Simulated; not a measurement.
**EuMg$_{2}$Sb$_{2}$: settings compared**

Launch command:

```bash
dft run input.yaml --threads 1 --pin off --max-ram 2560MiB --backend cpu --events-out ev --progress --plain --runs-dir out
```

Input:

```yaml
crystal:
  lattice:
    - [4.677079, 0.01059, -0.012086]
    - [-2.329368, 4.026879, -0.000941]
    - [-0.019883, -0.013268, 7.680655]
  atoms:
    - { symbol: Mg, position: [0.316549, 0.61923, 0.58544] }
    - { symbol: Mg, position: [0.648335, 0.329556, 0.37023] }
    - { symbol: Sb, position: [0.695063, 0.345107, 0.756337] }
    - { symbol: Sb, position: [0.316866, 0.676248, 0.266324] }
    - { symbol: Eu, position: [0.019215, 0.992125, 0.005397], spin: 6.8 }
kpoints:
  mp_grid: { grid: [5, 5, 3], shift: [0.5, 0.5, 0.0] }
magnetization:
  spin_polarized: true
scf:
  occupations: { method: fermi_dirac, width: 0.047 }
hamiltonian:
  pseudopotentials: { kind: paw }
  xc: pbe
basis:
  ecutwfc: 420
output:
  forces: true
  stress: true
  eigenvalues: true
```

Origin of the cell: a strained cell with displaced atoms, so it need not be a known compound.

Output of this run (shortened):

```
Pseudopotentials: kind: paw
Pseudopotential: Mg, paw, valence charge 10, recommended cutoff 420 eV (normal), Mg.paw
Pseudopotential: Sb, paw, valence charge 15, recommended cutoff 420 eV (normal), Sb.paw
Pseudopotential: Eu, paw, valence charge 17, recommended cutoff 420 eV (normal), Eu.paw
Functional definition: PBE
  exchange = pbe_x(kappa = kappa, mu = beta*pi^2/3)
  correlation = pbe_c(beta = beta)
Crystal: 5 atoms, lattice volume = 144.846 Å³
Basis set: ecut = 420 eV, 2817 PW (Γ), exchange–correlation on 64×64×108 points (8 copies of the dense FFT grid, shifted against one another)
Bands: 45, of which v1, the nominal top of the filled ones, is band 34 counted from 1 (33 counted from 0)
Symmetry: 1 space group operations
Space group: P1 (ITA 1), of the structure as read, at distance tolerance 5.3e-5 Å
[… 9 lines left out …]
Initial density: superposition of atomic densities (chi_scale 0.1, normalization cell)
Starting moments: Σ|m| = 6.8 μB on 1 of 5 sites
Functional: x = pbe(κ = 0.804, μ = 0.219515), c = pbe(β = 0.066725)
SCF iter   1: F=—  HF=-25585.255719 eV  Δρ=2.99e-2  dr2=2.37e0  dr2_m=4.63e-1  M=6.946 μB ∫|m|=7.076 μB
SCF iter   2: F=—  HF=-25585.509470 eV  Δρ=1.96e-2  dr2=1.47e0  dr2_m=1.95e-1  M=6.947 μB ∫|m|=7.084 μB  defer=175
SCF iter   3: F=—  HF=-25585.880380 eV  Δρ=1.21e-2  dr2=5.76e-1  dr2_m=4.75e-2  M=6.975 μB ∫|m|=7.164 μB  defer=175
SCF iter   4: F=—  HF=-25586.106610 eV  Δρ=2.93e-3  dr2=1.08e-1  dr2_m=2.80e-3  M=6.997 μB ∫|m|=7.219 μB  defer=284
SCF iter   5: F=—  HF=-25586.113016 eV  Δρ=1.27e-3  dr2=1.61e-2  dr2_m=5.13e-4  M=6.998 μB ∫|m|=7.196 μB  defer=338
[… 4 lines left out …]
SCF iter  10: F=—  HF=-25586.112563 eV  Δρ=3.10e-5  dr2=4.03e-6  dr2_m=2.84e-7  M=6.996 μB ∫|m|=7.180 μB  defer=348
SCF iter  11: F=—  HF=-25586.112565 eV  Δρ=7.03e-6  dr2=4.88e-7  dr2_m=8.64e-9  M=6.996 μB ∫|m|=7.180 μB  defer=348
SCF iter  12: F=—  HF=-25586.112565 eV  Δρ=3.40e-6  dr2=1.04e-7  dr2_m=1.62e-9  M=6.996 μB ∫|m|=7.180 μB  defer=348
SCF iter  13: F=—  HF=-25586.112565 eV  Δρ=2.74e-6  dr2=3.54e-8  dr2_m=2.17e-9  M=6.996 μB ∫|m|=7.180 μB  defer=348
SCF iter  14: F=-25586.112565 eV  HF=-25586.112565 eV  Δρ=1.25e-6  dr2=7.39e-9  dr2_m=3.86e-10  M=6.996 μB ∫|m|=7.180 μB
SCF 1 converged in 14 iterations: F = -25586.112565 eV  dr2 = 7.39e-9
SCF converged after 14 iterations
Magnetization: 6.9959 μB (36.9980 up, 30.0020 down)
Absolute magnetization: 7.1825 μB (∫|ρ↑−ρ↓|, with the PAW one-centre terms)
Spin contamination: 0.0159 ħ² per cell (⟨S²⟩ above its minimum at these occupations)
Per-site moments (μB) at R_I (Å): [(-0.003650, 1.016968), (0.001523, 1.134378), (-0.027745, 1.177012), (-0.014935, 1.016968), (6.836907, 1.312759)]
Free energy (F): -25586.112565 eV
Harris-Foulkes:  -25586.112565 eV  (|F-HF|=1.45e-9)
Internal energy: -25586.105510 eV  (E = F + TS)
E sigma→0 (E₀):  -25586.109038 eV
Entropy (-TS):   -0.007054 eV (-1.411 meV/atom)
Fermi energy:    8.762981 eV
--- Per-component energies (eV) ---
  E_band       = -1084.827689
  E_kinetic    = 920.589437
  E_local      = -8835.399849  (includes V_loc(G=0)·N_el)
  E_nonlocal   = 1393.189306
  E_hartree    = 3591.799936
  E_xc         = -513.534700
  E_vxc        = -472.331382  (∫ρ·V_xc dr)
  E_paw        = -16127.791114  (= ΣΔE_a)
  E_vpaw       = -1274.475062  (= ΣTr[D̂ρ^β])
  E_aug_tail   = -0.000009  (compensation charges beyond the density's cutoff)
  E_ewald      = -6014.958517
  E_smearing   = -0.007054  (= −TS)
  Σ components = -25586.112565   (vs F -25586.112565, Δ=0.00e0)
--- Forces (eV/Å), atoms counted from 1 ---
  atom   1  Mg     0.131637     0.272970     3.162904
  atom   2  Mg     0.150711     0.138610     0.217468
  atom   3  Sb    -0.264895    -0.442016    -0.364715
  atom   4  Sb     0.259081    -0.203341    -2.547733
  atom   5  Eu    -0.276507     0.233763    -0.467940
  max |Σ_I F_I| component: 2.64e-5 eV/Å
--- Stress (GPa, compression-positive) ---
        1.325772      -0.093971       0.331043
       -0.093971       1.610713      -0.289184
        0.331043      -0.289184       5.827616
  P = ⅓ Tr σ = 2.9214 GPa (29.214 kbar)
```

The same input was run again with these changes:

1. `scf.algorithm` default → direct_min
2. `scf.mixing.algorithm` default → anderson; `scf.mixing.beta` default → 0.2
3. `basis.ecutwfc` 420 → "200 eV"; `basis.ecutrho_ratio` default → 6
4. `scf.n_extra_bands` default → 0; `scf.occupations` { method: fermi_dirac, width: 0.047 } → { method: fermi_dirac, width: 0.3 }; `scf.max_iter` default → 50

```json
{"run": "base", "end": "converged", "SCF iterations": "14", "P (GPa)": "2.92", "max force component (eV/Å)": "3.163", "moment (μB)": "7.00", "ΔE(σ→0) (meV/atom)": "0"}
{"run": "1", "end": "converged", "SCF iterations": "11", "P (GPa)": "2.92", "max force component (eV/Å)": "3.163", "moment (μB)": "7.00", "ΔE(σ→0) (meV/atom)": "0.00"}
{"run": "2", "end": "converged", "SCF iterations": "22", "P (GPa)": "2.92", "max force component (eV/Å)": "3.163", "moment (μB)": "7.00", "ΔE(σ→0) (meV/atom)": "0.00"}
{"run": "3", "end": "converged", "SCF iterations": "13", "P (GPa)": "3.32", "max force component (eV/Å)": "3.408", "moment (μB)": "7.00", "ΔE(σ→0) (meV/atom)": "6942.09"}
{"run": "4", "end": "input refused", "SCF iterations": "0", "P (GPa)": "–", "max force component (eV/Å)": "–", "moment (μB)": "–", "ΔE(σ→0) (meV/atom)": "–"}
```

Energies are compared only where functional, datasets, charge and starting cell are the same.

Not properties of the system: run 3 (too coarse or loose: `basis.ecutwfc` = "200 eV").

Caveats of the base run: f shells without a U or exact exchange are poorly placed; no spin-orbit coupling, though heavy elements are present; one start, so the magnetic state may not be the lowest; the k mesh is coarse if the cell is a metal.

Run 3: the cutoff lies below the datasets' advice.

Time of the base run: 55 s on 1 thread of Intel(R) Xeon(R) Platinum 8488C (Sapphire Rapids), on a shared host, peak memory 0.69 GiB, from the program's own first density.
